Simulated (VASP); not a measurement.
Write the native input for VASP 6.6.1 that does the following.

| Item | Value |
| --- | --- |
| Task | single point |
| Functional | PBE |
| Potentials or basis | VASP PAW PBE potentials, release 64 (Si, Ge_d) |
| Cutoff | 520 eV |
| k mesh | 15 × 15 × 1 |
| Occupations | gaussian, width 0.1 eV |
| Spin | no spin polarisation |
| Dipole correction | yes |
| Further INCAR settings | ALGO = Fast; EDIFF = 1e-06; NBANDS = 18 |

The structure of Si2Ge lies in POSCAR:

```
Si2Ge
1.0
    4.0017159692      0.0000000000      0.0000000000
   -2.0008579846      3.4655876881      0.0000000000
    0.0000000000      0.0000000000     25.3040380000
Si Ge
2 1
Direct
    0.3333333333      0.6666666667      0.2694334037
    0.6666666667      0.3333333333      0.2694334037
    0.0000000000      0.0000000000      0.3354596737
```

The cell was built by a generator and needn't be a form met in nature.

The cell isn't the ideal one: species swapped into a sheet of the MB2-top type.

One way to write it, as run:

INCAR

```
PREC = Accurate
ENCUT = 520
EDIFF = 1E-6
ISMEAR = 0
SIGMA = 0.1
LREAL = F
LASPH = T
NELM = 60
ALGO = Fast
ISIF = 2
LWAVE = F
LCHARG = F
LDIPOL = T
IDIPOL = 3
DIPOL = 0.5 0.5 0.291
GGA = PE
NBANDS = 18
```

KPOINTS

```
regular mesh
0
Gamma
  15 15 1
```

Potentials or basis: VASP PAW PBE potentials, release 64 (Si, Ge_d).

Launch:

```sh
$ cat potpaw_PBE.64/Si/POTCAR potpaw_PBE.64/Ge_d/POTCAR > POTCAR
$ mpirun -np 1 vasp_std > vasp.out
```

It gave:

The largest force is 0.140 eV/Å. The band gap on the k mesh is none (metal or under the smearing width).

It took 4.7 min on 1 thread of Intel(R) Xeon(R) Platinum 8259CL CPU @ 2.50GHz (Skylake/Cascade Lake), on a shared host, peak memory 0.51 GiB.
